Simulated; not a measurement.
Here is an unrelaxed guess for MnInC6N6.

```cif
data_structure
_symmetry_space_group_name_H-M 'P 1'
_symmetry_Int_Tables_number 1
_cell_length_a 7.3553
_cell_length_b 7.3553
_cell_length_c 7.3553
_cell_angle_alpha 60.000
_cell_angle_beta 60.000
_cell_angle_gamma 60.000
_cell_volume 281.38
loop_
_atom_site_label
_atom_site_type_symbol
_atom_site_fract_x
_atom_site_fract_y
_atom_site_fract_z
_atom_site_occupancy
Mn1 Mn 0.50000 0.50000 0.50000 1
In1 In 0.00000 0.00000 0.00000 1
C1 C 0.80763 0.19237 0.19237 1
C2 C 0.19237 0.80763 0.19237 1
C3 C 0.19237 0.19237 0.80763 1
C4 C 0.19237 0.80763 0.80763 1
C5 C 0.80763 0.19237 0.80763 1
C6 C 0.80763 0.80763 0.19237 1
N1 N 0.69515 0.30485 0.30485 1
N2 N 0.30485 0.69515 0.30485 1
N3 N 0.30485 0.30485 0.69515 1
N4 N 0.30485 0.69515 0.69515 1
N5 N 0.69515 0.30485 0.69515 1
N6 N 0.69515 0.69515 0.30485 1
```

These are results of DFT PBE, scalar-relativistic, plane waves, PAW, not measurements. Plane waves to 420 eV, a k mesh through Γ of 4×4×4 on the computed 14-atom cell and Gaussian smearing (0.10 eV); collinear spin from starting moments 4.0 0.0 0.0 0.0 0.0 0.0 0.0 0.0 0.0 0.0 0.0 0.0 0.0 0.0 μB.

The zero of energy is the elements' standard structures at the same level (N₂ as a molecule); no fitted shifts are applied.

**Question.** Estimate its pressure, forces and energy as it stands.

**Answer.** The pressure is 12.9 GPa (it wants to expand), the largest force is 5.91 eV/Å, and the energy is +0.80 eV/atom against the elements. The shortest distance is 1.17 Å.

**Question.** Is it a good guess?

**Answer.** A rough one: relaxing gains about 0.32 eV/atom (the start's value is from the coarse mesh, so the gain is rough) in 11 ionic steps and ends at +0.48 eV/atom on the finer mesh. The symmetry stays Fm-3m (No. 225). The volume per atom grows by 21.0 %, from 20.1 to 24.3 Å³. The shortest distance stays 1.17 Å (C–N). Conventional cell: a = 11.084 Å. Mn is surrounded by 6 N at 2.05 Å; In has 6 C at 2.33 Å; around C lie 1 N at 1.17 Å and 1 In at 2.33 Å; N has 1 C at 1.17 Å and 1 Mn at 2.05 Å.

The last run used collinear spin, a 6×6×6 mesh for its 14-atom cell and Gaussian smearing of 0.10 eV. The reference form of C is held partly by dispersion forces, which this level lacks. Another magnetic order may lie lower. The relaxation can't lower the symmetry of the start, and the grade says only how near the guess is to its own end. Symmetry constrained the relaxation, so the result can be a saddle point.

Wall times with 14 atoms in the input, where recorded: PBE single point, 43 s; PBE cell relaxation (2 runs), 3.8 to 5.4 min each. They ran on one thread of Arm Neoverse V1. Launch command: `dft run input.yaml --threads 1 --pin off --max-ram 2560MiB --backend cpu --events-out ev --progress --plain --runs-dir out`. The times give a sense of scale, and aren't a controlled comparison. The hosts were shared, and the program was a development build.
